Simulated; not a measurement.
**What a trial cell of SbSe5 relaxes into**

The calculation used DFT PBE, scalar-relativistic, plane waves, PAW. Cutoff 420 eV, Gaussian smearing, Γ-centred meshes. Cell and atoms relax first on a coarse mesh, the cell is then made exact in the group found at 0.06 to 0.08 Å, and last on a converged mesh; the steps can't lower the symmetry of their start. No spin polarisation.

Recipe of this trial structure of SbSe5: random cell by space group and Wyckoff sites (C2/m, No. 12). Lengths were set from tabulated atomic sizes, so they are only a guess.

```cif
data_structure
_symmetry_space_group_name_H-M 'C2/m'
_symmetry_Int_Tables_number 12
_cell_length_a 7.7326
_cell_length_b 5.8333
_cell_length_c 9.7204
_cell_angle_alpha 90.000
_cell_angle_beta 105.900
_cell_angle_gamma 90.000
_cell_volume 421.68
loop_
_atom_site_label
_atom_site_type_symbol
_atom_site_symmetry_multiplicity
_atom_site_Wyckoff_symbol
_atom_site_fract_x
_atom_site_fract_y
_atom_site_fract_z
_atom_site_occupancy
Sb1 Sb 2 c 0.00000 0.00000 0.50000 1
Se1 Se 8 j 0.97504 0.31936 0.61504 1
Se2 Se 2 a 0.00000 0.00000 0.00000 1
```

Formation energies are uncorrected and refer to the elements' standard structures at the same level.

Question: Which structure results?

Answer: The symmetry stays C2/m (No. 12). The volume per atom shrinks by 15.5 %, from 35.1 to 29.7 Å³. The shortest distance goes from 2.11 Å (Se–Se) to 2.64 Å (Se–Se). The end is written in a standard setting, so origin, axes and order of atoms can differ from the start's. Conventional cell: a = 8.092 Å, b = 5.576 Å, c = 8.767 Å, β = 115.8°. Sb has 8 Se at 3.00–3.01 Å; Se on a site of symmetry 1 is surrounded by 2 Se at 2.64–2.70 Å, 1 Se at 2.87 Å, 2 Sb at 3.00–3.01 Å and 1 Se at 3.46 Å; around Se on a site of symmetry 2/m lie 4 Se at 2.64 Å.

```cif
data_structure
_symmetry_space_group_name_H-M 'C2/m'
_symmetry_Int_Tables_number 12
_cell_length_a 8.0920
_cell_length_b 5.5759
_cell_length_c 8.7666
_cell_angle_alpha 90.000
_cell_angle_beta 115.765
_cell_angle_gamma 90.000
_cell_volume 356.23
loop_
_atom_site_label
_atom_site_type_symbol
_atom_site_symmetry_multiplicity
_atom_site_Wyckoff_symbol
_atom_site_fract_x
_atom_site_fract_y
_atom_site_fract_z
_atom_site_occupancy
Sb1 Sb 2 c 0.00000 0.00000 0.50000 1
Se1 Se 8 j 0.85781 0.25762 0.71910 1
Se2 Se 2 a 0.00000 0.00000 0.00000 1
```

Question: Give its energy and gap.

Answer: The formation energy is +0.15 eV/atom and the gap on the 8×8×4 mesh of the 6-atom cell is 0 eV (a metal).

It can't be a ground state, since the elements alone are lower.

The last run used Gaussian smearing of 0.10 eV. These runs have no spin–orbit coupling, which can matter for Sb. An odd number of electrons in the primitive cell allows no gap without spin; a larger cell or a magnetic state could open one. The reference form of Se is held partly by dispersion forces, which this level lacks. Symmetry constrained the relaxation, so the result can be a saddle point. Another cell of the same search, in P-3m1, lies 138 meV/atom lower, so this cell isn't the stable form at this level.

Timing: 3 of the runs behind this (PBE cell relaxation; inputs of 6 atoms) took 62 s to 3.7 min of wall time each, on one thread of AMD EPYC 7R43 (Zen 3). Launch command: `dft run input.yaml --threads 1 --pin off --max-ram 2560MiB --backend cpu --events-out ev --progress --plain --runs-dir out`. The hosts were shared, and the program was a development build.
